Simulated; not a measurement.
Computed with an electronic-structure code, DFT PBE, scalar-relativistic, plane waves, PAW, and for the lanthanide a 4f-in-core norm-conserving potential. All cells share a 660 eV cutoff and Γ-centred k meshes spaced about 0.3 Å⁻¹ or finer (0.25 for metals, 2π included). No spin polarisation.

Relaxed structures of Pr₄Hg, with energies over the first row. Coordination counts all near atoms (those within 1.25 times the shortest distance at each site; a plus sign parts nearer from farther groups; a slash parts the counts of unlike sites).

```csv
#,form,sites,V (Å³/atom),coordination,ΔE (meV/atom)
1,P-3m1,"Pr 2d, 2d; Hg 1a",34.4,"Pr 12/3+9, Hg 6+6",0
2,Cmmm,"Pr 4j, 4g; Hg 2a",37.1,"Pr 1+7/2+6, Hg 6+2",181
```

A further structure, relaxed alike:

```cif
data_structure
_symmetry_space_group_name_H-M 'Cmmm'
_symmetry_Int_Tables_number 65
_cell_length_a 8.4552
_cell_length_b 11.5783
_cell_length_c 3.7876
_cell_angle_alpha 90.000
_cell_angle_beta 90.000
_cell_angle_gamma 90.000
_cell_volume 370.79
loop_
_atom_site_label
_atom_site_type_symbol
_atom_site_symmetry_multiplicity
_atom_site_Wyckoff_symbol
_atom_site_fract_x
_atom_site_fract_y
_atom_site_fract_z
_atom_site_occupancy
Pr1 Pr 4 j 0.50000 0.73179 0.50000 1
Pr2 Pr 4 g 0.20463 0.00000 0.00000 1
Hg1 Hg 2 c 0.50000 0.00000 0.50000 1
```

Question: Where does it fall in the ranking, and at what energy?

Answer: It falls between rows 1 and 2, 148 meV/atom above row 1, with space group Cmmm (No. 65) and 37.1 Å³/atom. Counting all near atoms, this cell has Pr 1+6/2+7, Hg 6+2 and row 1 has Pr 12/3+9, Hg 6+6. Pr on a site of symmetry m2m has 1 Hg at 3.11 Å, 6 Pr at 3.71–3.79 Å and 6 Pr at 4.25–4.41 Å; Pr on a site of symmetry 2mm is surrounded by 2 Hg at 3.13 Å, 1 Pr at 3.46 Å, 6 Pr at 3.71–3.79 Å and 4 Pr at 4.41 Å; Hg is surrounded by 6 Pr at 3.11–3.13 Å and 2 Hg at 3.79 Å.

These runs have no spin–orbit coupling, which can matter for Hg. With atoms moved at random, row 1 came back, yet its phonons dip to 18i cm⁻¹, so its stability is open. Other cells relaxed within their symmetry can be saddle points.

The lanthanide is trivalent by construction, without f bands, f moments or other valences.

Wall-clock times, where recorded: PBE cell relaxation (3 runs, 5 atoms), 3.1 to 4.7 min each on one thread; PBE phonon run, 13 min on 3 threads. They ran on Intel Xeon 6975P-C (Granite Rapids). Launch command of the longest: `dft run input.yaml --threads 3 --pin off --max-ram 8448MiB --backend cpu --events-out ev --progress --plain --runs-dir out`. This isn't a like-for-like benchmark. The hosts were shared, and the program was a development build.
